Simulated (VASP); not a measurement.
Crystal: In2Au.

```
Au In
1.0
     0.00000    3.24775    3.24775
     3.24775    0.00000    3.24775
     3.24775    3.24775    0.00000
Au In
1 2
Direct
  0.00000 0.00000 0.00000
  0.25000 0.25000 0.25000
  0.75000 0.75000 0.75000
```

The cell was built by a generator and needn't be a form met in nature.

- Program: VASP 6.6.1
- Task: relaxation of cell and atoms
- Functional: PBE
- Potentials or basis: VASP PAW PBE potentials, release 64 (Au, In_d)
- Cutoff: 600 eV
- k mesh: 9 × 9 × 9
- Occupations: fermi-dirac, width 0.0121 eV
- Spin: no spin polarisation

At the start: pressure 6.1 GPa; volume 22.84 Å³/atom.

Question: Where does the relaxation end?

Answer: Over 3 steps the energy falls by 38.7 meV/atom and the volume is 25.02 Å³/atom (+9.5 %); space group Fm-3m (No. 225, to 0.05 Å).

The path:
```
step  energy change (eV)  largest force (eV/Å)  pressure (GPa)  volume (Å³)
   1              0.0000                0.0000            6.07        68.51
   2             -0.1030                0.0000           -1.66        77.46
   3             -0.1161                0.0000           -0.03        75.05
```

Final structure:
```
CELL_PARAMETERS angstrom
0.00000 3.34788 3.34788
3.34788 0.00000 3.34788
3.34788 3.34788 0.00000
ATOMIC_POSITIONS crystal
Au 0.00000 0.00000 0.00000
In 0.25000 0.25000 0.25000
In 0.75000 0.75000 0.75000
```

Timing: the PBE cell relaxation behind this (3 atoms in its input) took 5.6 min of wall time on one MPI rank of Intel Xeon Platinum 8488C (Sapphire Rapids). Command: `mpirun -np 1 vasp_std > vasp.out`. The host was shared with other jobs.
